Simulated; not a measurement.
**EuZn (CsCl type): which electronic and magnetic state is lowest**

An exercise on one series of results from a longer session: the logs are not shown, and one member is left open.

Method: DFT PBE+U (U_eff = 4 eV on Eu 4f), scalar-relativistic, plane waves, PAW.

12 further runs of the same task are left out: 10 that didn't finish, 2 set aside as unsound or not needed. Runs told in other sessions of the task aren't counted.

## Starting point

Symmetry: Pm-3m, No. 221, cubic system. The conventional cell has a = 3.808 Å, b = 3.808 Å, c = 3.808 Å, α = 90.00°, β = 90.00°, γ = 90.00°. Eu (site symmetry m-3m) is surrounded by 8 Zn at 3.30 Å. Zn (site symmetry m-3m) has 8 Eu at 3.30 Å in its first shell of neighbours.

Structure file:

```xyz
2
Lattice="3.8080 0.0000 0.0000 0.0000 3.8080 0.0000 0.0000 0.0000 3.8080" Properties=species:S:1:pos:R:3 pbc="T T T"
Eu    0.0000    0.0000    0.0000
Zn    1.9040    1.9040    1.9040
```

The cell is the measured one, not relaxed. An earlier run on this cell at PBE+U (U_eff = 4 eV on Eu 4f) gave -0.27 GPa at 27.610 Å³/atom (8×8×8 mesh), no gap, spin moments in the atoms' spheres Eu 6.93 μB.

The first run:

The input, input.yaml:

```yaml
crystal:
  lattice:
    - [3.8079979286, 0.0, 0.0]
    - [0.0, 3.8079979286, 0.0]
    - [0.0, 0.0, 3.8079979286]
  atoms:
    - { symbol: Eu, position: [0.0, 0.0, 0.0] }
    - { symbol: Zn, position: [0.5, 0.5, 0.5] }
basis:
  ecutwfc: 420
  ecutrho_ratio: 4
kpoints:
  mp_grid: { grid: [8, 8, 8] }
hamiltonian:
  xc: pbe
  hubbard: { sites: [{ species: Eu, l: f, u_eff: 4.0 }] }
scf:
  occupations: { method: gaussian, width: 0.05 }
output:
  forces: true
  stress: true
  eigenvalues: true
  populations: true
  hubbard: { sites: [{ species: Eu, l: f }] }
```

The run is started by

```console
dft run input.yaml --threads 4 --pin off --max-ram 9216MiB --backend cpu --events-out ev --progress --plain --runs-dir out
```

Steps of the session up to this table: No spin polarisation; Seeding on a coarse mesh: antiferromagnetic, doubled cell, propagation vector (0, 0, 1/2); Antiferromagnetic, doubled cell, propagation vector (0, 0, 1/2); Seeding on a coarse mesh: antiferromagnetic, doubled cell, propagation vector (0, 1/2, 1/2); Antiferromagnetic, doubled cell, propagation vector (0, 1/2, 1/2); Seeding on a coarse mesh: antiferromagnetic, doubled cell, propagation vector (1/2, 1/2, 1/2); Antiferromagnetic, doubled cell, propagation vector (1/2, 1/2, 1/2); Seeding on a coarse mesh: small parallel starting moments; Small parallel starting moments.

One table of the session follows, with a row left open; its other results are not shown here.

It belongs to the step «The magnetic starts side by side». 

| start | from the base state (meV/atom) | pressure (GPa) |
| --- | --- | --- |
| ferromagnetic | 0.0 | -0.27 |
| no spin polarisation | 4139.1 | -3.97 |
| antiferromagnetic, doubled cell, propagation vector (0, 0, 1/2) | 1.2 | -0.17 |
| antiferromagnetic, doubled cell, propagation vector (0, 1/2, 1/2) | -9.8 | -0.35 |
| antiferromagnetic, doubled cell, propagation vector (1/2, 1/2, 1/2) | ? | ? |
| small parallel starting moments | 0.0 | -0.27 |

**Question.** Estimate the row for antiferromagnetic, doubled cell, propagation vector (1/2, 1/2, 1/2).

The run gave: from the base state (meV/atom): 6.4; pressure (GPa): -0.12. In the column «from the base state (meV/atom)» it lies between antiferromagnetic, doubled cell, propagation vector (0, 0, 1/2) (1.2) and no spin polarisation (4139.1).

Propagation vectors are in units of the typed cell's reciprocal vectors.

Caveats from the session: Warnings in the runs' records: filled band counts differ across k points, stability check not made, negative dielectric reading, open shell order in doubt.

Time and hardware: 10 of the runs behind this (PBE+U single point; inputs of 2 to 4 atoms) took 3.3 to 20 s of wall time each (median 11 s), on 4 threads of Arm Neoverse N1 or Intel Xeon Platinum 8259CL (Skylake/Cascade Lake). The hosts were shared, and the program was a development build.
